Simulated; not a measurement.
# BIr (Pm-3m): notebook

The runs below take BIr through relaxation of cell and atoms, with LDA+U.

Everything below comes from runs of the program. Logs are shortened: lines on timing, memory, paths and dates and some standing lists are left out, and cuts for length are marked.

## Step 1: The structure

The structure is cubic, space group Pm-3m (No. 221). Conventional cell: a = 2.736 Å, b = 2.736 Å, c = 2.736 Å, α = 90.00°, β = 90.00°, γ = 90.00°. B (site symmetry m-3m) is surrounded by 8 Ir at 2.37 Å. Around Ir (site symmetry m-3m) lie 8 B at 2.37 Å.

The cell was built by a generator and needn't be a form met in nature.

## Step 2: Relaxation of cell and atoms, LDA+U

The input, input.yaml:

```yaml
crystal:
  lattice:
    - [2.73593, 0.0, 0.0]
    - [0.0, 2.73593, 0.0]
    - [0.0, 0.0, 2.73593]
  atoms:
    - { symbol: B, position: [0.5, 0.5, 0.5] }
    - { symbol: Ir, position: [0.0, 0.0, 0.0] }
hamiltonian:
  xc: lda
  pseudopotentials: { kind: paw }
  hubbard: { sites: [{ species: Ir, l: d, u_eff: 6.0 }] }
kpoints:
  mp_grid: { grid: [10, 10, 10] }
scf:
  occupations: { method: fermi_dirac, width: 0.05 }
output:
  forces: true
  stress: true
  eigenvalues: true
  write_density: true
  write_potential: true
  elf: true
  volumetric_format: npy
relax:
  f_tol: 0.01
  max_steps: 40
  cell: { stress_tol: 0.05 }
```

Potentials or basis: built-in PAW.

On the command line:

```console
$ dft run input.yaml --threads 2 --pin off --max-ram 5632MiB --backend cpu --events-out ev --progress --plain --runs-dir out
```

Log:

```text
Warning: RAYON_NUM_THREADS=2 ignored (pool sized by the plan → 2); use --threads N
B: projections on atomic orbitals take those of the free atom [He] 2s2 2p1, of charge +0.00 (hamiltonian.pseudopotentials.projection_atoms); the dataset's partial waves leave at most 3.0e-9 of an orbital's norm unspanned inside its sphere
Ir: projections on atomic orbitals take those of the free atom [Kr 4d10 4f14] 5s2 5p6 5d7 6s2, of charge +0.00 (hamiltonian.pseudopotentials.projection_atoms); the dataset's partial waves leave at most 8.4e-5 of an orbital's norm unspanned inside its sphere
Engine: dft, aarch64-unknown-linux-gnu
Pseudopotentials: kind: paw
Pseudopotential: B, paw, valence charge 3, recommended cutoff 420 eV (normal), B.paw
Pseudopotential: Ir, paw, valence charge 17, recommended cutoff 420 eV (normal), Ir.paw
Functional definition: SPW92
  exchange = slater_x
  correlation = pw_c
Crystal: 2 atoms, lattice volume = 20.479 Å³
Basis set: ecut = 420 eV, 389 PW (Γ)
Bands: 14, of which v1, the nominal top of the filled ones, is band 10 counted from 1 (9 counted from 0)
Symmetry: 48 space group operations
Space group: Pm-3m (ITA 221), of the structure as read, at distance tolerance 2.7e-5 Å
k-points: 56 of 1000
Non-local potential: B, projectors of the file, l = 0: 2, l = 1: 2, l = 2: 1
Non-local potential: Ir, projectors of the file, l = 0: 3, l = 1: 2, l = 2: 2, l = 3: 1
PAW form: soft (Blöchl's): semilocal exchange-correlation on the pseudo side does not see the compensation charge
PAW frozen core: B, regenerated for the run's functional, and the local potential with it (the file was generated under x = pbe(κ = 0.804, μ = 0.2195149727645171), c = pbe(β = 0.06672455060314922))
PAW frozen core: Ir, regenerated for the run's functional, and the local potential with it (the file was generated under x = pbe(κ = 0.804, μ = 0.2195149727645171), c = pbe(β = 0.06672455060314922))
PAW one-centre angular grid: B, 110 points (default); XC on 64 Gauss nodes
PAW one-centre angular grid: Ir, 590 points (default); XC on 64 Gauss nodes
Initial density: superposition of atomic densities (chi_scale 0.1, normalization cell, long waves kept (reshape's long-wave potential 0.00 eV rms))
Initial wavefunctions: pseudopotential atomic-orbital guess
Functional: x = slater, c = lda
iter 1 solved again at ethr=3.55e-4 eV; its pass at ethr=3.10e-3 eV (dr2=7.10e-2 eV) is discarded
SCF iter   1: F=—  HF=-11807.643097 eV  |F-HF|=—  |Δ(HF+E_count)|=         —  Δρ=3.05e-2  dr2=7.10e-2  ethr=3.55e-4  ⟨swp⟩=1.0  Hψ=4884  notcnv=0
preconditioner: auto → none  [metal: Δε(μ)=0.047 eV  Ē_g=10.520 eV  σ=0.050 eV  W_gap=0.23  n_scr=6 (ndim 8)  ℏωp=28.4 eV  f_vac=0.000  D(μ)=0.35/eV (n_scr^D=0)  sad-step TF]
SCF iter   2: F=—  HF=-11807.841829 eV  |F-HF|=—  |Δ(HF+E_count)|=   1.99e-1  Δρ=1.97e-2  dr2=5.04e-2  ethr=3.55e-4  ⟨swp⟩=2.1  Hψ=1056  notcnv=0
SCF iter   3: F=—  HF=-11807.995376 eV  |F-HF|=—  |Δ(HF+E_count)|=   1.54e-1  Δρ=3.30e-2  dr2=3.39e-1  ethr=2.52e-4  ⟨swp⟩=3.1  Hψ=1847  notcnv=0  recentre
SCF iter   4: F=—  HF=-11807.916534 eV  |F-HF|=—  |Δ(HF+E_count)|=   7.88e-2  Δρ=1.38e-3  dr2=1.80e-4  ethr=2.52e-4  ⟨swp⟩=2.4  Hψ=1646  notcnv=0
SCF iter   5: F=—  HF=-11807.916556 eV  |F-HF|=—  |Δ(HF+E_count)|=   2.16e-5  Δρ=2.91e-4  dr2=1.72e-5  ethr=8.98e-7  ⟨swp⟩=2.5  Hψ=1566  notcnv=0
SCF iter   6: F=—  HF=-11807.916550 eV  |F-HF|=—  |Δ(HF+E_count)|=   5.27e-6  Δρ=7.51e-5  dr2=6.68e-7  ethr=8.60e-8  ⟨swp⟩=2.1  Hψ=1043  notcnv=0
SCF iter   7: F=-11807.916551 eV  HF=-11807.916551 eV  |F-HF|=7.35e-10  |Δ(HF+E_count)|=   7.66e-8  Δρ=1.01e-5  dr2=1.79e-8  ethr=5.00e-10  ⟨swp⟩=8.1  Hψ=4989  notcnv=0
SCF 1 converged in 7 iterations: F = -11807.916551 eV  dr2 = 1.79e-8
relax step   1: F+E_penalty+E_count = -11807.91655053 eV  Δ(F+E_penalty+E_count) = +0.000e0 eV  max|allowed force component| = 1.275e-29 eV/Å  Δτ_max = 0.0000 Å  P = -12.919 GPa  Ω = 20.479 Å³  (7 SCF iters, dr2 threshold 1.00e-7 eV, accepted)
Crystal: 2 atoms, lattice volume = 19.287 Å³
Initial density: handed on by an earlier stage of this run
Initial wavefunctions: those handed on with the density
iter 1 solved again at ethr=8.35e-5 eV; its pass at ethr=3.10e-3 eV (dr2=1.67e-2 eV) is discarded
SCF iter   1: F=—  HF=-11807.941484 eV  |F-HF|=—  |Δ(HF+E_count)|=         —  Δρ=7.82e-3  dr2=1.68e-2  ethr=8.35e-5  ⟨swp⟩=1.0  Hψ=4754  notcnv=0
preconditioner: auto → none  [metal: Δε(μ)=0.064 eV  Ē_g=11.287 eV  σ=0.050 eV  W_gap=0.31  n_scr=6 (ndim 8)  ℏωp=29.3 eV  f_vac=0.000  D(μ)=0.39/eV (n_scr^D=0)]
SCF iter   2: F=—  HF=-11807.939189 eV  |F-HF|=—  |Δ(HF+E_count)|=   2.29e-3  Δρ=5.54e-3  dr2=8.16e-3  ethr=8.35e-5  ⟨swp⟩=2.0  Hψ=1322  notcnv=0
SCF iter   3: F=—  HF=-11807.937237 eV  |F-HF|=—  |Δ(HF+E_count)|=   1.95e-3  Δρ=1.06e-3  dr2=1.01e-4  ethr=4.08e-5  ⟨swp⟩=2.4  Hψ=1210  notcnv=0
SCF iter   4: F=—  HF=-11807.937242 eV  |F-HF|=—  |Δ(HF+E_count)|=   4.92e-6  Δρ=1.56e-4  dr2=1.78e-6  ethr=5.03e-7  ⟨swp⟩=2.1  Hψ=1266  notcnv=0
SCF iter   5: F=—  HF=-11807.937245 eV  |F-HF|=—  |Δ(HF+E_count)|=   2.78e-6  Δρ=4.78e-5  dr2=3.44e-7  ethr=1.00e-9  ⟨swp⟩=8.8  Hψ=5341  notcnv=0
SCF iter   6: F=-11807.937245 eV  HF=-11807.937245 eV  |F-HF|=3.06e-9  |Δ(HF+E_count)|=   8.67e-8  Δρ=6.80e-6  dr2=2.90e-9  ethr=1.00e-9  ⟨swp⟩=7.4  Hψ=4454  notcnv=0
SCF 2 converged in 6 iterations: F = -11807.937245 eV  dr2 = 2.90e-9
relax step   2: F+E_penalty+E_count = -11807.93724501 eV  Δ(F+E_penalty+E_count) = -2.069e-2 eV  max|allowed force component| = 4.109e-32 eV/Å  Δτ_max = 0.0000 Å  P = +8.794 GPa  Ω = 19.287 Å³  energy of the carried Pulay correction = +9.470e-4 eV  (6 SCF iters, dr2 threshold 2.00e-7 eV, accepted)
Crystal: 2 atoms, lattice volume = 19.753 Å³
iter 1 solved again at ethr=1.37e-5 eV; its pass at ethr=3.10e-3 eV (dr2=2.73e-3 eV) is discarded
SCF iter   1: F=—  HF=-11807.949324 eV  |F-HF|=—  |Δ(HF+E_count)|=         —  Δρ=3.21e-3  dr2=2.95e-3  ethr=1.37e-5  ⟨swp⟩=1.1  Hψ=4761  notcnv=0
preconditioner: auto → none  [metal: Δε(μ)=0.093 eV  Ē_g=11.072 eV  σ=0.050 eV  W_gap=0.39  n_scr=6 (ndim 8)  ℏωp=28.9 eV  f_vac=0.000  D(μ)=0.29/eV (n_scr^D=0)]
SCF iter   2: F=—  HF=-11807.948914 eV  |F-HF|=—  |Δ(HF+E_count)|=   4.10e-4  Δρ=2.32e-3  dr2=1.47e-3  ethr=1.37e-5  ⟨swp⟩=2.0  Hψ=1273  notcnv=0
SCF iter   3: F=—  HF=-11807.948566 eV  |F-HF|=—  |Δ(HF+E_count)|=   3.48e-4  Δρ=4.52e-4  dr2=2.02e-5  ethr=7.35e-6  ⟨swp⟩=2.6  Hψ=1078  notcnv=0
SCF iter   4: F=—  HF=-11807.948568 eV  |F-HF|=—  |Δ(HF+E_count)|=   2.18e-6  Δρ=6.77e-5  dr2=4.78e-7  ethr=1.01e-7  ⟨swp⟩=2.1  Hψ=1249  notcnv=0
SCF iter   5: F=-11807.948569 eV  HF=-11807.948569 eV  |F-HF|=3.23e-8  |Δ(HF+E_count)|=   4.83e-7  Δρ=2.10e-5  dr2=4.56e-8  ethr=1.00e-9  ⟨swp⟩=8.1  Hψ=4980  notcnv=0
SCF 3 converged in 5 iterations: F = -11807.948569 eV  dr2 = 4.56e-8
relax step   3: F+E_penalty+E_count = -11807.94856885 eV  Δ(F+E_penalty+E_count) = -1.132e-2 eV  max|allowed force component| = 2.301e-31 eV/Å  Δτ_max = 0.0000 Å  P = -0.542 GPa  Ω = 19.753 Å³  energy of the carried Pulay correction = +5.704e-4 eV  (5 SCF iters, dr2 threshold 2.00e-7 eV, accepted)
Crystal: 2 atoms, lattice volume = 19.725 Å³
iter 1 solved again at ethr=4.77e-8 eV; its pass at ethr=3.10e-3 eV (dr2=9.54e-6 eV) is discarded
SCF iter   1: F=—  HF=-11807.948642 eV  |F-HF|=—  |Δ(HF+E_count)|=         —  Δρ=1.87e-4  dr2=1.00e-5  ethr=4.77e-8  ⟨swp⟩=2.1  Hψ=4206  notcnv=0
preconditioner: auto → none  [metal: Δε(μ)=0.097 eV  Ē_g=11.070 eV  σ=0.050 eV  W_gap=0.42  n_scr=6 (ndim 8)  ℏωp=29.0 eV  f_vac=0.000  D(μ)=0.32/eV (n_scr^D=0)]
SCF iter   2: F=—  HF=-11807.948641 eV  |F-HF|=—  |Δ(HF+E_count)|=   1.25e-6  Δρ=1.37e-4  dr2=5.26e-6  ethr=4.77e-8  ⟨swp⟩=2.0  Hψ=1096  notcnv=0
SCF iter   3: F=-11807.948640 eV  HF=-11807.948640 eV  |F-HF|=7.57e-10  |Δ(HF+E_count)|=   1.24e-6  Δρ=2.39e-5  dr2=5.11e-8  ethr=1.00e-9  ⟨swp⟩=5.8  Hψ=4485  notcnv=0
SCF 4 converged in 3 iterations: F = -11807.948640 eV  dr2 = 5.11e-8
relax step   4: F+E_penalty+E_count = -11807.94863965 eV  Δ(F+E_penalty+E_count) = -7.079e-5 eV  max|allowed force component| = 1.183e-30 eV/Å  Δτ_max = 0.0000 Å  P = -0.022 GPa  Ω = 19.725 Å³  energy of the carried Pulay correction = +5.925e-4 eV  (3 SCF iters, dr2 threshold 2.00e-7 eV, accepted)
Initial wavefunctions: pseudopotential atomic-orbital guess (no wavefunctions were taken with the density)
iter 1 solved again at ethr=1.85e-9 eV; its pass at ethr=3.10e-3 eV (dr2=3.70e-7 eV) is discarded
SCF iter   1: F=—  HF=-11807.948050 eV  |F-HF|=—  |Δ(HF+E_count)|=         —  Δρ=9.72e-5  dr2=3.38e-7  ethr=1.85e-9  ⟨swp⟩=3.5  Hψ=6230  notcnv=0
preconditioner: auto → none  [metal: Δε(μ)=0.097 eV  Ē_g=11.071 eV  σ=0.050 eV  W_gap=0.42  n_scr=6 (ndim 8)  ℏωp=29.0 eV  f_vac=0.000  D(μ)=0.32/eV (n_scr^D=0)]
SCF iter   2: F=—  HF=-11807.948050 eV  |F-HF|=—  |Δ(HF+E_count)|=   7.10e-8  Δρ=4.63e-5  dr2=7.58e-8  ethr=1.69e-9  ⟨swp⟩=2.0  Hψ=1338  notcnv=0
SCF iter   3: F=—  HF=-11807.948050 eV  |F-HF|=—  |Δ(HF+E_count)|=   3.95e-8  Δρ=1.81e-5  dr2=7.35e-8  ethr=3.79e-10  ⟨swp⟩=2.0  Hψ=1078  notcnv=0
SCF iter   4: F=—  HF=-11807.948050 eV  |F-HF|=—  |Δ(HF+E_count)|=   1.45e-8  Δρ=3.70e-6  dr2=5.06e-10  ethr=3.68e-10  ⟨swp⟩=2.7  Hψ=1212  notcnv=0
SCF iter   5: F=-11807.948050 eV  HF=-11807.948050 eV  |F-HF|=7.28e-12  |Δ(HF+E_count)|=  4.40e-10  Δρ=4.17e-7  dr2=9.02e-12  ethr=1.00e-12  ⟨swp⟩=3.5  Hψ=3485  notcnv=0
SCF 5 converged in 5 iterations: F = -11807.948050 eV  dr2 = 9.02e-12
relax step   5: F+E_penalty+E_count = -11807.94805030 eV  Δ(F+E_penalty+E_count) = +5.893e-4 eV  max|allowed force component| = 1.775e-30 eV/Å  Δτ_max = 0.0000 Å  P = -0.028 GPa  Ω = 19.725 Å³  stress off target by 2.81e-2 GPa  SCF on the basis re-selected at this cell (its energy is not comparable with the rows above)  (5 SCF iters)
basis re-selected at this cell: Δ(F+E_penalty+E_count) = +5.893e-4 eV, ΔP = -0.006 GPa vs the last step (what re-selecting the basis moved, of the pressure what is left beyond the Pulay correction that the steps carried, after the strain that the cell walked since its last selection, with what the two solves' SCF thresholds leave and, on support functions, any second-order correction that the steps lacked; it is no measure of the basis error at this ecutwfc). This SCF's stress stands 2.81e-2 GPa from its target on what of the cell is left free (relax.cell.stress_tol is 5.00e-2 GPa) and its largest allowed force component is 1.77e-30 eV/Å (relax.f_tol is 1.00e-2 eV/Å): within both
SCF converged after 5 iterations
Free energy (F): -11807.948050 eV
Harris-Foulkes:  -11807.948050 eV  (|F-HF|=7.28e-12)
Internal energy: -11807.945564 eV  (E = F + TS)
E sigma→0 (E₀):  -11807.946807 eV
Entropy (-TS):   -0.002487 eV (-1.243 meV/atom)
Fermi energy:    22.609624 eV
--- Per-component energies (eV) ---
  E_band       = -100.303523
  E_kinetic    = 677.252844
  E_local      = -1297.217744  (includes V_loc(G=0)·N_el)
  E_nonlocal   = 92.523701
  E_hartree    = 512.321596
  E_xc         = -300.190745
  E_vxc        = -340.319353  (∫ρ·V_xc dr)
  E_hubbard    = 4.789208  (on-site DFT+U / exact-exchange correction)
  E_vhub       = -14.377338  (the Hubbard potential's part of the band-sum identity)
  E_paw        = -9026.878906  (= ΣΔE_a)
  E_vpaw       = -242.808856  (= ΣTr[D̂ρ^β])
  E_aug_tail   = 0.000048  (compensation charges beyond the density's cutoff)
  E_ewald      = -2471.003004
  E_core_change = 0.457436  (= ΣΔE_core)
  E_smearing   = -0.002487  (= −TS)
  E_closure    = -0.000000  (closes the sum)
  Σ components = -11807.948050   (vs F -11807.948050, Δ=0.00e0)
--- Forces (eV/Å), atoms counted from 1 ---
  atom   1  B      0.00000000    -0.00000000     0.00000000
  atom   2  Ir    -0.00000000     0.00000000    -0.00000000
  max |Σ_I F_I| component: 1.18e-30 eV/Å
--- Stress (GPa, compression-positive) ---
       -0.028135       0.000000      -0.000000
        0.000000      -0.028135      -0.000000
       -0.000000      -0.000000      -0.028135
  P = ⅓ Tr σ = -0.0281 GPa (-0.281 kbar)
--- Band table (eV; the first three rows and the last of 56) ---
  k-point 0: bands = ["-69.4528", "-26.1842", "-26.1842", "-26.1842", "8.3403", "14.7573", "14.7573", "20.5294", "20.5294", "20.5294", "24.1724", "24.1724", "24.1724", "33.6115"]
  k-point 1: bands = ["-69.4505", "-26.2333", "-26.1800", "-26.1800", "8.5805", "14.8334", "14.9013", "19.9075", "19.9075", "20.5613", "23.7203", "24.9018", "24.9018", "33.8694"]
  k-point 2: bands = ["-69.4447", "-26.3595", "-26.1691", "-26.1691", "9.2581", "15.0400", "15.1670", "18.7964", "18.7964", "20.6460", "22.8967", "26.3460", "26.3460", "34.2659"]
  k-point 55: bands = ["-69.3787", "-26.5518", "-26.5518", "-26.5518", "12.7885", "12.7885", "12.7885", "19.7321", "23.2079", "23.2079", "28.5671", "28.5671", "28.5671", "29.5447"]
Occupation matrices written to <dir>
--- Relaxed structure (4 steps of the walk, 4 accepted, 1 SCFs on fresh bases) ---
  F+E_penalty+E_count = -11807.94805030 eV   max|allowed force component| = 1.775e-30 eV/Å   (the final SCF, on the basis selected at the relaxed cell)
  cell:  # Å, volume = 19.7253 Å³
    - [2.7019323176528145, -9.62964972193618e-35, -1.2839532962581572e-34]
    - [1.6049416203226964e-34, 2.7019323176528145, -6.419766481290786e-35]
    - [-6.419766481290785e-35, -6.419766481290786e-35, 2.7019323176528145]
  atoms:
    - { symbol: B, position: [0.5000000000000001, 0.5000000000000001, 0.5000000000000001] }
    - { symbol: Ir, position: [-8.447277281453412e-34, -4.584976847372815e-49, 4.6929318230296357e-35] }
```

Run time: 4.7 s. Hardware: 2 threads of Arm Neoverse V2, shared host; peak memory 0.3 GiB.

Results:

```
Free energy                            : -11807.9481 eV
Relaxed volume                         : 9.86 Å³/atom
Relaxed cell                           : a = 2.702 Å, b = 2.702 Å, c = 2.702 Å, α = 90.00°, β = 90.00°, γ = 90.00°
Space group after relaxing (to 0.05 Å) : Pm-3m (No. 221)
Energy gained by relaxing              : 15.7 meV/atom
Ionic steps                            : 5
Pressure after relaxing                : 0.0 GPa
Band gap on the k mesh                 : none (metal or under the smearing width)
```

Step by step:
```
step  energy change (eV)  largest force (eV/Å)  volume (Å³)
   1              0.0000                0.0000        20.48
   2             -0.0207                0.0000        19.29
   3             -0.0320                0.0000        19.75
   4             -0.0321                0.0000        19.73
   5             -0.0315                0.0000        19.73
```

Final structure:
```xyz
2
Lattice="2.7019 0.0000 0.0000 0.0000 2.7019 0.0000 0.0000 0.0000 2.7019" Properties=species:S:1:pos:R:3 pbc="T T T"
B     1.3510    1.3510    1.3510
Ir    0.0000    0.0000    0.0000
```

Levels at points of the mesh, in eV from the Fermi level:
```tsv
k point	band 6	band 7	band 8	band 9	band 10	band 11	band 12	band 13	band 14
(0.00, 0.00, 0.00)	-7.85	-7.85	-2.08	-2.08	-2.08	1.56	1.56	1.56	11.00
(0.00, 0.00, -0.50)	-8.93	-6.97	-5.65	-5.65	-1.73	1.00	7.17	7.17	9.88
(0.00, -0.50, -0.50)	-6.86	-4.43	-4.43	-4.22	-4.22	0.42	3.57	4.27	6.54
(-0.50, -0.50, -0.50)	-9.82	-9.82	-2.88	0.60	0.60	5.96	5.96	5.96	6.94
```

Eigenvalues of the final occupation matrices:
```
  site  spin  trace               eigenvalues
site 1     1   3.99  0.76 0.76 0.83 0.83 0.83
```

Caveat: the plane-wave basis is chosen anew once the cell has moved, so the energies of steps on either side of that aren't comparable; U without spin polarisation on a metal has little footing; the PAW data sets come from PBE, with cores solved anew for the run's functional, which leaves a small shift of forces and pressure; the U is typed as a test and isn't derived for this compound.

## Step 3: Relaxation of cell and atoms, LDA+U

input.yaml: that of step 2 with these lines changed.

```diff
@@ -11,3 +11,3 @@
   pseudopotentials: { kind: paw }
-  hubbard: { sites: [{ species: Ir, l: d, u_eff: 6.0 }] }
+  hubbard: { sites: [{ species: Ir, l: d, u_eff: 8.0 }] }
 kpoints:
@@ -20,6 +20,2 @@
   eigenvalues: true
-  write_density: true
-  write_potential: true
-  elf: true
-  volumetric_format: npy
 relax:
```

Potentials or basis: built-in PAW.

On the command line:

```console
$ dft run input.yaml --threads 2 --pin off --max-ram 5632MiB --backend cpu --events-out ev --progress --plain --runs-dir out
```

It took 4.4 s on 2 threads of Arm Neoverse V2, shared host; peak memory 0.3 GiB.

The run converged. Its results:

* Free energy: -11806.3732 eV
* Relaxed volume: 9.88 Å³/atom
* Relaxed cell: a = 2.704 Å, b = 2.704 Å, c = 2.704 Å, α = 90.00°, β = 90.00°, γ = 90.00°
* Space group after relaxing (to 0.05 Å): Pm-3m (No. 221)
* Energy gained by relaxing: 14.1 meV/atom
* Ionic steps: 5
* Pressure after relaxing: 0.0 GPa
* Band gap on the k mesh: none (metal or under the smearing width)

The path:
```csv
step,energy change (eV),largest force (eV/Å),volume (Å³)
1,0.0000,0.0000,20.48
2,-0.0190,0.0000,19.35
3,-0.0287,0.0000,19.79
4,-0.0288,0.0000,19.76
5,-0.0282,0.0000,19.76
```

Final structure:
```xyz
2
Lattice="2.7036 0.0000 0.0000 0.0000 2.7036 0.0000 0.0000 0.0000 2.7036" Properties=species:S:1:pos:R:3 pbc="T T T"
B     1.3518    1.3518    1.3518
Ir    0.0000    0.0000    0.0000
```

Levels at points of the mesh, in eV from the Fermi level:
| k point | band 6 | band 7 | band 8 | band 9 | band 10 | band 11 | band 12 | band 13 | band 14 |
| --- | --- | --- | --- | --- | --- | --- | --- | --- | --- |
| (0.00, 0.00, 0.00) | -8.06 | -8.06 | -2.41 | -2.41 | -2.41 | 1.61 | 1.61 | 1.61 | 11.09 |
| (0.00, 0.00, -0.50) | -8.84 | -7.16 | -5.94 | -5.94 | -2.06 | 0.93 | 7.11 | 7.11 | 10.01 |
| (0.00, -0.50, -0.50) | -7.00 | -4.57 | -4.57 | -4.32 | -4.32 | 0.27 | 3.57 | 4.23 | 6.74 |
| (-0.50, -0.50, -0.50) | -10.07 | -10.07 | -2.86 | 0.45 | 0.45 | 6.17 | 6.17 | 6.17 | 6.88 |

Eigenvalues of the final occupation matrices:
```
  site  spin  trace               eigenvalues
site 1     1   4.03  0.76 0.76 0.84 0.84 0.84
```

Caveat: the plane-wave basis is chosen anew once the cell has moved, so the energies of steps on either side of that aren't comparable; U without spin polarisation on a metal has little footing; the PAW data sets come from PBE, with cores solved anew for the run's functional, which leaves a small shift of forces and pressure; the U is typed as a test and isn't derived for this compound.
